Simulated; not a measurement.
BaO (CsCl type), DFT, LDA, all-electron LAPW, scalar-relativistic, on 1 thread of Arm Neoverse N1 (shared host).

Command: `dft run input.yaml --threads 1 --pin off --max-ram 2048MiB --backend cpu --events-out ev --progress --plain --runs-dir out`

```yaml
crystal:
  lattice:
    - [2.8477340359, 0.0, 0.0]
    - [0.0, 2.8477340359, 0.0]
    - [0.0, 0.0, 2.8477340359]
  atoms:
    - { symbol: Ba, position: [0.0, 0.0, 0.0] }
    - { symbol: O, position: [0.5, 0.5, 0.5] }
kpoints:
  mp_grid: { grid: [10, 10, 10] }
  band_path:
    path:
      - [0.0, 0.0, 0.0]
      - [0.0, 0.5, 0.0]
      - [0.5, 0.5, 0.0]
      - [0.0, 0.0, 0.0]
      - [0.5, 0.5, 0.5]
      - [0.0, 0.5, 0.0]
      - [0.5, 0.5, 0.5]
      - [0.5, 0.5, 0.0]
    npoints: 8
scf:
  occupations: { method: fermi_dirac, width: 0.1 }
hamiltonian:
  xc: lda
  pseudopotentials: { kind: all_electron, lapw: { basis_error: 0.001 } }
output:
  forces: true
  stress: true
  eigenvalues: true
  populations: true
  dos: { projected: true, de: 0.2, e_range: [-14, 8] }
```

(1) How large is the problem that the program sets up?

(2) About how long does it take?

Results:

(1) 56 irreducible k-points, 203 plane waves at Γ, 21 bands.

(2) 19 s of wall time for 7 SCF iterations. Times on shared machines scatter by tens of per cent.
